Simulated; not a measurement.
Computed with an electronic-structure code, DFT PBE, scalar-relativistic, plane waves, PAW. Settings: cutoff 420 eV, Γ-centred meshes spaced at most about 0.3 Å⁻¹, and about 0.25 Å⁻¹ or finer for metals (2π included), Gaussian smearing. No spin polarisation in the final relaxations.

Temperature and zero-point effects are left out.

Two forms of InAsS4 were relaxed alike.

A.

Space group P-6m2 (No. 187). a = 6.785 Å, b = 6.785 Å, c = 3.305 Å, α = 90.00°, β = 90.00°, γ = 120.00°
| atom | site | symmetry | x | y | z |
| --- | --- | --- | --- | --- | --- |
| In | 1a | -6m2 | 0.0000 | 0.0000 | 0.0000 |
| As | 1e | -6m2 | 0.6667 | 0.3333 | 0.0000 |
| S | 1c | -6m2 | 0.3333 | 0.6667 | 0.0000 |
| S | 3k | mm2 | 0.1739 | 0.3477 | 0.5000 |

B.

Space group F-43m (No. 216). a = 7.731 Å, b = 7.731 Å, c = 7.731 Å, α = 90.00°, β = 90.00°, γ = 90.00°
```
atom  site  symmetry       x       y       z
  In    4d      -43m  0.2500  0.2500  0.7500
  As    4a      -43m  0.0000  0.0000  0.0000
   S   16e       .3m  0.1324  0.3676  0.1324
```

Question: Which would you expect to be lower, and how large is the difference?

Answer: A is lower, by 157 meV/atom. A has space group P-6m2 (No. 187), 22.0 Å³/atom and no gap on its mesh; B has space group F-43m (No. 216), 19.3 Å³/atom and no gap. The shortest distance is 2.50 Å (S–S) in A and 2.57 Å (S–S) in B. The lower one is the more open, so pressure narrows the difference. Even the lower one lies +0.69 eV/atom against the reference forms of the elements (uncorrected), so neither is stable at this level. In A, In is surrounded by 6 S at 2.63 Å; As has 2 As at 3.30 Å, 15 S at 3.77–3.92 Å and 3 In at 3.92 Å; S on a site of symmetry -6m2 has 6 S at 2.50 Å; 1 more site not described. In B, In is surrounded by 12 S at 3.22 Å and 4 As at 3.35 Å; As is surrounded by 12 S at 3.19 Å and 4 In at 3.35 Å; S is surrounded by 3 S at 2.57 Å, 3 S at 2.89 Å, 3 As at 3.19 Å and 3 In at 3.22 Å. Both come from invented guesses. A third cell relaxed alike, in I422, lies 0.57 eV/atom below the lower of the two.

Cells relaxed within their symmetry can be saddle points.

Time and hardware: 3 of the runs behind this (PBE cell relaxation; inputs of 6 atoms) took 73 s to 2.4 min of wall time each, on one thread of Intel Xeon Platinum 8488C (Sapphire Rapids). Launch command: `dft run input.yaml --threads 1 --pin off --max-ram 2560MiB --backend cpu --events-out ev --progress --plain --runs-dir out`. The hosts were shared, so the times are rough. The program was a development build.
